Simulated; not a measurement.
Level of theory: DFT PBE, scalar-relativistic, plane waves, PAW. All cells share a 420 eV cutoff and Γ-centred k meshes spaced at most about 0.3 Å⁻¹ (2π included). No spin polarisation.

These are static total energies at zero pressure.

Compare these two cells of Ga3BAs4, each relaxed at this level.

1.

```cif
data_structure
_symmetry_space_group_name_H-M 'P-43m'
_symmetry_Int_Tables_number 215
_cell_length_a 5.5117
_cell_length_b 5.5117
_cell_length_c 5.5117
_cell_angle_alpha 90.000
_cell_angle_beta 90.000
_cell_angle_gamma 90.000
_cell_volume 167.44
loop_
_atom_site_label
_atom_site_type_symbol
_atom_site_symmetry_multiplicity
_atom_site_Wyckoff_symbol
_atom_site_fract_x
_atom_site_fract_y
_atom_site_fract_z
_atom_site_occupancy
Ga1 Ga 3 c 0.50000 0.00000 0.50000 1
B1 B 1 a 0.00000 0.00000 0.00000 1
As1 As 4 e 0.22767 0.77233 0.77233 1
```

2.

```cif
data_structure
_symmetry_space_group_name_H-M 'I-42m'
_symmetry_Int_Tables_number 121
_cell_length_a 5.5174
_cell_length_b 5.5174
_cell_length_c 10.9511
_cell_angle_alpha 90.000
_cell_angle_beta 90.000
_cell_angle_gamma 90.000
_cell_volume 333.37
loop_
_atom_site_label
_atom_site_type_symbol
_atom_site_symmetry_multiplicity
_atom_site_Wyckoff_symbol
_atom_site_fract_x
_atom_site_fract_y
_atom_site_fract_z
_atom_site_occupancy
Ga1 Ga 2 a 0.00000 0.00000 0.00000 1
Ga2 Ga 4 d 0.50000 0.00000 0.25000 1
B1 B 2 b 0.50000 0.50000 0.00000 1
As1 As 8 i 0.22035 0.22035 0.38532 1
```

Question: Which is lower in energy, and by how much?

Answer: Cell 2 is lower, by 41 meV/atom. Cell 1 has Ga and B ordered on zinc blende sites, space group P-43m (No. 215), 20.9 Å³/atom and a gap of 0.54 eV on its mesh; cell 2 has Ga and B ordered on zinc blende sites, space group I-42m (No. 121), 20.8 Å³/atom and a gap of 0.66 eV. In cell 1, around Ga lie 4 As at 2.47 Å; B has 4 As at 2.17 Å; As has 1 B at 2.17 Å and 3 Ga at 2.47 Å. In cell 2, Ga on a site of symmetry -42m has 4 As at 2.52 Å; around B lie 4 As at 2.13 Å; around As lie 1 B at 2.13 Å and 3 Ga at 2.46–2.52 Å; 1 more site not described. Both come from invented guesses.

Kohn–Sham gaps at this level usually fall short of measured ones. Cells relaxed within their symmetry can be saddle points.
